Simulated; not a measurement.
ZnSnSb2, ordered on the zincblende lattice (I-42d) with 8 atoms a cell at its r2SCAN geometry, run in a plane-wave code at 2 levels of theory. These are computed values for a spin-unpolarised cell that may be hypothetical; none is a measurement.

The r2SCAN input:
```yaml
crystal:
  lattice:
    - [-3.1559081898, 3.1559081898, 6.3366710478]
    - [3.1559081898, -3.1559081898, 6.3366710478]
    - [3.1559081898, 3.1559081898, -6.3366710478]
  atoms:
    - { symbol: Zn, position: [0.0, 0.0, 0.0] }
    - { symbol: Sb, position: [0.375, 0.3490581761, 0.4740581761] }
    - { symbol: Zn, position: [0.75, 0.25, 0.5] }
    - { symbol: Sb, position: [0.0990581761, 0.625, -0.0259418239] }
    - { symbol: Sn, position: [0.5, 0.5, 0.0] }
    - { symbol: Sb, position: [0.875, 0.9009418239, 0.5259418239] }
    - { symbol: Sn, position: [0.25, 0.75, 0.5] }
    - { symbol: Sb, position: [0.6509418239, 0.125, 0.0259418239] }
kpoints:
  mp_grid: { grid: [6, 6, 6] }
  band_path:
    path:
      - [0.0, 0.0, 0.0]
      - [0.0, 0.0, 0.5]
      - [0.25, 0.25, 0.25]
      - [0.0, 0.5, 0.0]
      - [0.5, 0.5, -0.5]
      - [0.3120106673, 0.6879893327, -0.3120106673]
      - [-0.3120106673, 0.3120106673, 0.3120106673]
      - [-0.1240213346, 0.1240213346, 0.5]
      - [0.5, 0.5, -0.1240213346]
    npoints: 1
hamiltonian:
  xc: r2scan
scf:
  occupations: { method: fermi_dirac, width: 0.02 }
  n_extra_bands: 6
output:
  forces: true
  stress: true
  eigenvalues: true
```

Main results, then, where recorded, the levels near the gap in eV from the Fermi energy (columns number the bands from 0), one row a point of the path (Γ, X, P, N, M, S, S₀, R, G):
```
Crystal: 8 atoms, lattice volume = 252.447 Å³
Symmetry: 8 space group operations
Space group: I-42d (ITA 122)
```
```
Basis set: ecut = 500 eV, 6459 PW (Γ)
Bands: 62, of which v1, the nominal top of the filled ones, is band 56 counted from 1 (55 counted from 0)
k-points: 30 of 216 (time reversal used)
Free energy (F): -44726.010606 eV
Internal energy: -44726.010565 eV  (E = F + TS)
E sigma→0 (E₀):  -44726.010586 eV
Entropy (-TS):   -0.000041 eV (-0.005 meV/atom)
Fermi energy:    7.481901 eV
--- Forces (eV/Å), atoms counted from 1 ---
  atom   1  Zn      0.00000      0.00000      0.00000
  atom   2  Sb    -0.00064      0.00000      0.00000
  atom   3  Zn      0.00000      0.00000      0.00000
  atom   4  Sb      0.00000    -0.00064      0.00000
  atom   5  Sn      0.00000      0.00000      0.00000
  atom   6  Sb      0.00064      0.00000      0.00000
  atom   7  Sn      0.00000      0.00000      0.00000
  atom   8  Sb      0.00000      0.00064      0.00000
--- Stress (GPa, compression-positive) ---
       -0.009253       0.000000       0.000000
        0.000000      -0.009253       0.000000
        0.000000       0.000000      -0.017723
  P = ⅓ Tr σ = -0.0121 GPa (-0.121 kbar)
```
```tsv
band_52	band_53	band_54	band_55	band_56	band_57	band_58
-2.581	-0.105	-0.098	-0.098	0.077	0.843	1.168
-1.250	-1.250	-0.977	-0.977	0.333	0.333	2.084
-1.247	-1.247	-1.233	-1.233	0.948	0.948	1.930
-2.320	-2.017	-1.598	-1.167	1.779	1.899	2.150
-1.865	-1.865	-1.497	-1.497	0.598	0.598	1.187
-2.283	-1.986	-1.312	-1.090	0.924	1.803	1.835
-2.283	-1.986	-1.312	-1.090	0.924	1.803	1.835
-1.389	-1.389	-1.234	-1.234	0.707	0.707	2.698
-1.389	-1.389	-1.234	-1.234	0.707	0.707	2.698
```

The r2SCAN gap is direct at Γ: 0.18 eV.

Q: In the first input these blocks are replaced (the band path and keys that only write files left aside):
```yaml
kpoints:
  mp_grid: { grid: [4, 4, 4] }
hamiltonian:
  xc: hse06
```
What comes out?

A:
```
Basis set: ecut = 420 eV, 4941 PW (Γ)
Bands: 62, of which v1, the nominal top of the filled ones, is band 56 counted from 1 (55 counted from 0)
k-points: 13 of 64 (time reversal used)
Exchange kernel: α = 0.2500, screened, ω = 0.2079 Å⁻¹, Wigner–Seitz truncation, v(0) = 1046.8832 eV·Å³, q-mesh 4×4×4
hybrid outer 1: dexx = +4.922e-2 eV, tail = 2.88e-4 eV
hybrid outer 2: dexx = +5.718e-6 eV, tail = 9.92e-8 eV, Δε = 4.27e-3 eV, ΔF = 2.70e-3 eV/Å
hybrid outer 3: dexx = +6.282e-9 eV, tail = 7.79e-10 eV, Δε = 9.02e-5 eV, ΔF = 1.42e-4 eV/Å
Free energy (F): -44650.494647 eV
Fermi energy:    7.479471 eV
--- Forces (eV/Å), atoms counted from 1 ---
  atom   1  Zn      0.00000      0.00000      0.00000
  atom   2  Sb      0.17769      0.00000      0.00000
  atom   3  Zn      0.00000      0.00000      0.00000
  atom   4  Sb      0.00000      0.17769      0.00000
  atom   5  Sn      0.00000      0.00000      0.00000
  atom   6  Sb    -0.17769      0.00000      0.00000
  atom   7  Sn      0.00000      0.00000      0.00000
  atom   8  Sb      0.00000    -0.17769      0.00000
--- Stress (GPa, compression-positive) ---
        0.094075       0.000000       0.000000
        0.000000       0.094075       0.000000
        0.000000       0.000000       0.158970
  P = ⅓ Tr σ = 0.1157 GPa (1.157 kbar)
```
```tsv
band_52	band_53	band_54	band_55	band_56	band_57	band_58
-2.844	-0.264	-0.255	-0.255	0.235	0.993	1.286
-1.437	-1.437	-1.176	-1.176	0.474	0.474	2.307
-1.434	-1.434	-1.425	-1.425	1.093	1.093	2.141
-2.568	-2.263	-1.780	-1.370	1.993	2.118	2.359
-2.074	-2.074	-1.718	-1.718	0.735	0.735	1.310
-2.506	-2.230	-1.502	-1.290	1.075	2.030	2.037
-2.506	-2.230	-1.502	-1.290	1.075	2.030	2.037
-1.580	-1.580	-1.434	-1.434	0.855	0.855	2.949
-1.580	-1.580	-1.434	-1.434	0.855	0.855	2.949
```
HSE06 gives a direct gap of 0.49 eV at Γ. The mean stress, +0.1 GPa, is small, and the program warns that its thresholds are loose for a hybrid's stress.

Small level splittings and stresses of the hybrids carry the error of their coarser meshes.

Totals of different functionals can't be compared.

No spin-orbit coupling is included; it can move band edges with weight on the heavy atoms by tenths of an eV.
